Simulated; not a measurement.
A crystal relaxed with r2SCAN has space group Pm-3m (No. 221) and a = 3.852 Å.

```tsv
atom	site	x	y	z
Ca	1a	0.0000	0.0000	0.0000
Xx	1b	0.5000	0.5000	0.5000
O	3c	0.5000	0.0000	0.5000
```

r2SCAN gives an indirect gap of 2.32 eV, from R to Γ; the least direct gap is 2.80 eV at Γ. With HSE06 the valence top lies at R and the conduction bottom at Γ, 3.39 eV higher; the smallest vertical gap, at Γ, is 3.90 eV. Meshes: r2SCAN 6×6×6, HSE06 4×4×4. r2SCAN's ε∞ is 5.6 in all directions.

**Question.** Which element is Xx?
A. Ti
B. Sn
C. Hf
D. Zr

**Answer.** A. Xx is Ti: a 5-atom cell of CaTiO3 built on the cubic perovskite structure (relaxed group Pm-3m). Around Ca lie 12 O at 2.72 Å; around Ti lie 6 O at 1.93 Å; around O lie 2 Ti at 1.93 Å and 4 Ca at 2.72 Å.

No spin polarisation and no zero-point or thermal motion; the cell was built from a prototype and may be hypothetical.

The meshes of the hybrids are coarse, so their gaps aren't converged to the digits shown.

For a response run the program warns that the ground state's bands aren't all converged, so ε∞ carries an extra error.

Cost: 7 timed runs behind this (inputs of 5 atoms) took 1.5 to 28 s of wall time each (median 5.3 s), on 2 threads of AMD EPYC 7R13 (Zen 3), plus one NVIDIA H100 GPU for 3 of the runs. The hosts were shared with other jobs. The program was a development build.
